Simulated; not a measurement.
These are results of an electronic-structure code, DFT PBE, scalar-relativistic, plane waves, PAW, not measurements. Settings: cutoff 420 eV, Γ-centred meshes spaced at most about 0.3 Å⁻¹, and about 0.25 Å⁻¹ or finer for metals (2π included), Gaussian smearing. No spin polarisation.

All energies are static (0 K, no zero-point motion).

Compare these two cells of Na₃ScTlP₃, each relaxed at this level.

A.

```xyz
8
Lattice="3.3165 1.9148 5.0408 -3.3165 1.9148 5.0408 0.0000 -3.8295 5.0408" Properties=species:S:1:pos:R:3 pbc="T T T"
Na   -1.7005    0.9818    5.7714
Na    0.0000   -1.9635    5.7714
Na    1.7005    0.9818    5.7714
Sc    0.0000    0.0000    9.0363
Tl    0.0000    0.0000   12.7229
P    -2.1542    1.2437    8.5468
P     0.0000   -2.4874    8.5468
P     2.1542    1.2437    8.5468
```

B.

```xyz
8
Lattice="3.9360 -3.6857 0.0000 3.9360 3.6857 0.0000 -1.4915 0.0000 8.4040" Properties=species:S:1:pos:R:3 pbc="T T T"
Na    0.7081   -1.8122    7.8535
Na    0.7081    1.8122    7.8535
Na    0.2288    0.0000    2.4814
Sc    6.5979    0.0000    5.6381
Tl    2.9034    0.0000    4.8047
P     4.7259    1.9524    4.8445
P     4.7259   -1.9524    4.8445
P    -1.2938    0.0000    8.1329
```

Question: Which would you expect to be lower, and how large is the difference?

Answer: B is lower, by 163 meV/atom. A has space group R3m (No. 160), 24.0 Å³/atom and no gap on its mesh; B has space group Cm (No. 8), 30.5 Å³/atom and no gap. Counting P atoms around Na, Sc and Tl (those within 1.25 times the shortest such distance or 1.15 times the sum of covalent radii; a plus sign parts nearer from farther groups; the shortest distance is added where it is long for a bond; a slash parts the counts of unlike sites), A has Na 3, Sc 3, Tl 6 from 3.5 Å and B has Na 2+1/3, Sc 1+4, Tl 4. A holds P–P units of three or more atoms (shortest 2.32 Å); in B the shortest P–P distance is 3.47 Å. The lower one is the more open, so pressure narrows the difference. In A, Na is surrounded by 3 P at 2.82–2.86 Å, 4 Na at 3.23–3.40 Å, 3 Tl at 3.64–3.83 Å and 3 Sc at 3.76–3.81 Å; Sc is surrounded by 3 P at 2.54 Å and 1 Tl at 3.69 Å; Tl is surrounded by 6 P at 3.47 Å, 9 Na at 3.64–3.83 Å and 1 Sc at 3.69 Å; around P lie 2 P at 2.32 Å, 1 Sc at 2.54 Å, 3 Na at 2.82–2.86 Å and 2 Tl at 3.47 Å. In B, around Na on a site of symmetry 1 lie 2 P at 2.71 Å, 1 P at 3.01 Å and 2 Sc at 3.48–3.50 Å; around Sc lie 1 P at 2.49 Å, 4 P at 2.81–2.82 Å and 5 Na at 3.48–3.50 Å; Tl has 4 P at 2.67–2.73 Å; P on a site of symmetry 1 has 2 Tl at 2.67–2.73 Å, 2 Sc at 2.81–2.82 Å and 2 Na at 2.98–3.01 Å; 2 more sites not described. Origin: A, invented; B, invented, then shaken at random and relaxed again.

Spin–orbit coupling, which can matter for Tl, is left out. Cells relaxed within their symmetry can be saddle points.
